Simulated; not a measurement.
## How the functional changes YSn3 (AuCu3-type start)

The compound was started in one structure type and brought to zero pressure at each level (plane-wave PAW code unnamed, Gaussian smearing of 0.05 eV, scalar-relativistic unless SOC, spin–orbit coupling, is named; HSE06 only scales a shape relaxed with PBE on its coarser mesh).

Whether the compound forms in this structure isn't claimed.

The cell at PBE (neighbours within 15 % of each site's shortest distance, so a longer bond may be listed from one end only): Symmetry: Pm-3m, No. 221, cubic system. Conventional cell: a = 4.725 Å, b = 4.725 Å, c = 4.725 Å, α = 90.00°, β = 90.00°, γ = 90.00°. Y (site symmetry m-3m) is surrounded by 12 Sn at 3.34 Å. Around Sn (site symmetry 4/mmm) lie 4 Y at 3.34 Å and 8 Sn at 3.34 Å.

```csv
level,cutoff (eV),k-mesh,final group,a (Å),V (Å³/atom),gap (eV),B0 (GPa),E_f (eV/atom)
PBE,420,8×8×8,Pm-3m,4.725,26.38,metal,57,-0.46
HSE06,420,6×6×6,Pm-3m,4.691,25.81,metal,64,–
```

Volumes against PBE: HSE06 −2.1 %. For a metal the mesh of the hybrid run is coarse.

E_f is the formation energy from the elements run alike, at 0 K, without zero-point energy; it is good to about 0.01 eV/atom as a calculation.

All runs used the PAW datasets of the set soft_2.

Wall times with 4 atoms in the input, where recorded: PBE single point (8 runs), 3.2 to 27 s each on 2 threads of Arm Neoverse V1; HSE06 single point (5 runs), 43 s to 7.2 min each on 8 threads of Arm Neoverse N1. This isn't a like-for-like benchmark. The hosts were shared, and the program was a development build.
